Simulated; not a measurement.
The system is TiSe.

```
Ti Se
1.0
     3.40340    0.00000    0.00000
     0.00000    3.40340    0.00000
     0.00000    0.00000    3.40340
Ti Se
1 1
Cartesian
  0.0000 0.0000 0.0000
  1.7017 1.7017 1.7017
```

The cell comes from a database or a generator and needn't be the stable form of this composition.

```yaml
Program: an electronic-structure code
Task: relaxation of cell and atoms
Functional: HSE06
Potentials_or_basis: built-in PAW
Cutoff: "420 eV (not typed: the program's choice for these potentials)"
k_mesh: 4 × 4 × 4
Occupations: fermi-dirac, width 0.05 eV
Spin: no spin polarisation
```

At the start: volume 19.71 Å³/atom.

Task: Where does the relaxation end?

Result: It ends after 6 steps and the volume is 16.17 Å³/atom (-18.0 %); space group Pm-3m (No. 221, to 0.05 Å).

The path:
```
step  energy change (eV)  largest force (eV/Å)  volume (Å³)
   1              0.0000                0.0000        39.42
   2             -0.4057                0.0000        33.84
   3             -0.4266                0.0000        31.69
   4             -0.4316                0.0000        32.37
   5             -0.4316                0.0000        32.33
   6             -0.4298                0.0000        32.33
```

Final structure:
```xyz
2
Lattice="3.1858 0.0000 0.0000 0.0000 3.1858 0.0000 0.0000 0.0000 3.1858" Properties=species:S:1:pos:R:3 pbc="T T T"
Ti    0.0000    0.0000    0.0000
Se    1.5929    1.5929    1.5929
```

Caveat: the k mesh is coarse (spacing up to 0.46 Å⁻¹), so the values aren't converged, least of all with exact exchange; the volume moved by over 15 %; the plane-wave basis is chosen anew once the cell has moved, so the energies of steps on either side of that aren't comparable; the PAW data sets come from PBE, with cores solved anew for the run's functional, which leaves a small shift of forces and pressure.

Cost: the HSE06 cell relaxation behind this (2 atoms in its input) took 58 s of wall time on one NVIDIA H100 GPU, with 2 threads of AMD EPYC 7R13 (Zen 3). The host was shared with other jobs. The program was a development build.
